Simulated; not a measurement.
Sc started on a Si site in α-quartz SiO2, 72 atoms, charge −1

All numbers come from an electronic-structure code (PAW, plane waves, no spin–orbit coupling) at the single k point (¼, ¼, ¼) without its symmetry partners. The atoms were relaxed with PBEsol in a fixed cell; other functionals are single points on those atoms unless said otherwise. The valence top and gap of the host come from its small cell on a dense mesh, with the band extrema sought between the mesh points, lined up by the mean potential, PBEsol gap 5.72 eV, HSE06 gap 7.67 eV. The charge correction uses an assumed dielectric constant of 4.5.

Relaxed structure:

```xyz
72
Lattice="9.9016 0.0000 0.0000 -4.9508 8.5751 0.0000 0.0000 0.0000 10.8859" Properties=species:S:1:pos:R:3 pbc="T T T"
Si    2.3379    0.0562    1.8638
Si    2.2517    0.0229    7.3550
Si   -0.1972    4.2651    1.8206
Si   -0.2625    4.4667    7.2838
Si    2.2593    8.5212    1.8173
Si    2.3601    8.5615    7.2696
Si    4.8888    4.2576    1.7460
Si    4.8538    4.1751    7.1977
Si   -1.1062    1.9597    3.5306
Si   -1.1180    2.0527    9.0186
Si    6.2333    6.3249    3.6149
Si    6.2509    6.2170    9.0661
Si    3.9992    2.0044    3.5993
Si    3.7942    1.9621    9.0631
Si    1.1880    6.2916    3.6851
Si    1.2443    6.3625    9.1380
Si    1.3423    2.3232   10.8843
Si   -1.1993    6.5788    0.0321
Si   -1.2755    6.6577    5.5144
Si    6.2998    2.2514   10.8512
Si    6.4026    2.2242    5.3700
Si    3.7545    6.5010   10.8850
Si    3.7306    6.4630    5.4418
Sc    1.4075    2.4384    5.4423
O     1.4296    1.1938    1.1570
O     1.2813    1.1991    6.9295
O    -1.1079    5.4387    1.1780
O    -1.2935    5.6336    6.7803
O     6.3169    1.1023    1.1126
O     6.3942    1.1072    6.5533
O     3.8640    5.3562    1.1406
O     3.8854    5.3089    6.5667
O     3.3294    0.6331    3.0075
O     3.2863    0.5183    8.5341
O     0.6643    4.8935    3.0485
O     0.6111    5.0054    8.5549
O     8.1291    0.5823    2.9744
O     8.2828    0.6463    8.3857
O     5.7985    4.9341    2.9053
O     5.7459    4.8207    8.4046
O     3.2182    2.6484    4.8185
O     2.7946    2.5669   10.1994
O     0.1934    6.8537    4.8407
O     0.2695    6.9101   10.3139
O     7.8993    2.4819    4.8062
O     7.7575    2.4812   10.2024
O     5.1504    6.7507    4.7329
O     5.2047    6.7284   10.2061
O     0.3968    1.7053    3.9574
O     0.3210    1.8339    9.7255
O    -2.2399    6.0913    4.3324
O    -2.2023    6.0200    9.7695
O     5.5247    1.6953    4.1046
O     5.2663    1.7621    9.7052
O     2.6543    6.0208    4.3160
O     2.7089    6.0254    9.7422
O    -1.1925    3.1033    2.3512
O    -1.1141    3.1998    7.8748
O    -3.5811    7.4953    2.4974
O    -3.5598    7.3322    7.9102
O     4.0307    3.0296    2.3276
O     3.9064    3.0212    7.8342
O     1.3007    7.3868    2.4781
O     1.3731    7.4902    7.9801
O     0.8260    3.7020    0.6840
O     0.6842    4.1131    6.0632
O    -1.7289    7.9564    0.6804
O    -1.8003    8.0829    6.0781
O     5.8532    3.6885    0.5717
O     5.8384    3.5954    6.0421
O     3.2269    7.8701    0.6792
O     3.2692    7.8360    6.1510
```

Chemical potentials μ are those of reference phases of the elements at zero temperature by the same functional (the usual solids, diamond for C, grey Sn, and the molecules H2, N2, O2, F2, Cl2, Br2 and S8).

```csv
functional,E(defect) − E(host) − Σ nμ + q·E_VBM (eV),monopole (eV),alignment (eV),formation energy at E_F = VBM (eV),moment (μB),"wall time, shared host"
PBEsol,2.78,0.47,-0.11,3.14,0 (no spin),2.8 min on 7 threads of Neoverse-V2 (relaxation)
```

**Question.** Estimate the formation energy and moment that HSE06 gives on these atoms.

**Answer.** 4.29 eV at E_F = VBM (3.93 eV before the monopole term 0.47 eV and the alignment -0.11 eV), moment 0 (no spin).

HSE06 one-electron levels near the gap (the ten most localised at most), from the host's valence top, not corrected for the charge's images:

| level (eV) | spin | filling | atoms sharing it | element of the atom with most weight |
| --- | --- | --- | --- | --- |
| -0.21 | both | 2.00 | 32.8 | spread |
| -0.20 | both | 2.00 | 32.0 | spread |
| -0.07 | both | 2.00 | 17.4 | O |
| 0.00 | both | 2.00 | 16.5 | O |
| 0.12 | both | 2.00 | 10.9 | O |
| 0.19 | both | 2.00 | 9.9 | O |
| 0.21 | both | 2.00 | 10.1 | O |
| 0.39 | both | 2.00 | 7.7 | O |
| 0.41 | both | 2.00 | 6.3 | O |
| 0.60 | both | 2.00 | 5.9 | O |

All elements are taken at their own reference at once; growth conditions shift these energies, within the limits that competing phases set.

One k point and a cell of this size can leave errors of several tenths of an eV in such numbers.

Replacing tetravalent Si with trivalent Sc leaves the oxygen framework one electron short, and the negative charge state supplies that electron. The filled, oxygen-dominated levels at 0.39, 0.41 and 0.60 eV lie low in the HSE06 gap and fit this picture of Sc³⁺ with an empty 3d shell. They are probably O 2p lone pairs near Sc, raised by the negative effective charge of the site and by Sc–O bonding that is more ionic than Si–O. The zero moment is imposed, although a closed shell is what this electron count would lead one to expect.

At the valence-band maximum, the formation energy rises from 3.14 eV in PBEsol to 4.29 eV in HSE06, possibly in part because a deeper valence edge makes the added electron costlier relative to its reservoir. As for any singly negative defect, the energy falls as the Fermi level rises. The filled levels do not give the acceptor transition energy, nor show whether a hole in the neutral state would localise on a single oxygen, as it does beside Al in smoky quartz.
